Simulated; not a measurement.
Level of theory: DFT PBE, scalar-relativistic, plane waves, PAW. Settings: cutoff 420 eV, Γ-centred meshes spaced at most about 0.3 Å⁻¹, and about 0.25 Å⁻¹ or finer for metals (2π included), Gaussian smearing. No spin polarisation.

All energies are static (0 K, no zero-point motion).

Compare these two cells of Bi₃C, each relaxed at this level.

1.

```
CELL_PARAMETERS angstrom
5.59101 0.00000 0.00000
-2.79550 4.84195 0.00000
0.00000 0.00000 7.92226
ATOMIC_POSITIONS crystal
Bi 0.00000 0.00000 0.25000
Bi 0.00000 0.00000 0.75000
Bi 0.33333 0.66667 0.52810
Bi 0.66667 0.33333 0.02810
Bi 0.33333 0.66667 0.97190
Bi 0.66667 0.33333 0.47190
C 0.33333 0.66667 0.25000
C 0.66667 0.33333 0.75000
```

2.

```
CELL_PARAMETERS angstrom
0.00000 3.71906 3.71906
3.71906 0.00000 3.71906
3.71906 3.71906 0.00000
ATOMIC_POSITIONS crystal
Bi 0.25000 0.25000 0.25000
Bi 0.50000 0.50000 0.50000
Bi 0.75000 0.75000 0.75000
C 0.00000 0.00000 0.00000
```

Question: Which would you expect to be lower, and how large is the difference?

Answer: Cell 1 is lower, by 286 meV/atom. Cell 1 has space group P6_3/mmc (No. 194), 26.8 Å³/atom and no gap on its mesh; cell 2 has the BiF3 (D0_3) type, space group Fm-3m (No. 225), 25.7 Å³/atom and no gap. Counting Bi atoms around C (those within 1.25 times the shortest such distance or 1.15 times the sum of covalent radii; a plus sign parts nearer from farther groups; the shortest distance is added where it is long for a bond), cell 1 has C 2 and cell 2 has C 8+6 from 3.2 Å. The lower one is the more open, so pressure narrows the difference. Even the lower one lies +1.22 eV/atom against the reference forms of the elements (uncorrected), so neither is stable at this level. In cell 1, Bi on a site of symmetry -6m2 has 3 C at 3.23 Å and 6 Bi at 3.68 Å; around Bi on a site of symmetry 3m lie 1 C at 2.20 Å, 3 Bi at 3.26 Å, 4 Bi at 3.52–3.68 Å and 3 C at 3.68 Å; around C lie 2 Bi at 2.20 Å and 3 Bi at 3.23 Å. In cell 2, Bi on a site of symmetry -43m is surrounded by 4 Bi at 3.22 Å, 4 C at 3.22 Å and 6 Bi at 3.72 Å; Bi on a site of symmetry m-3m has 8 Bi at 3.22 Å and 6 C at 3.72 Å; C is surrounded by 8 Bi at 3.22 Å and 6 Bi at 3.72 Å (long contacts). Both come from invented guesses.

Spin–orbit coupling, which can matter for Bi, is left out. In Fm-3m an odd number of electrons in the primitive cell allows no gap without spin; a larger cell or a magnetic state could open one. Cells relaxed within their symmetry can be saddle points.
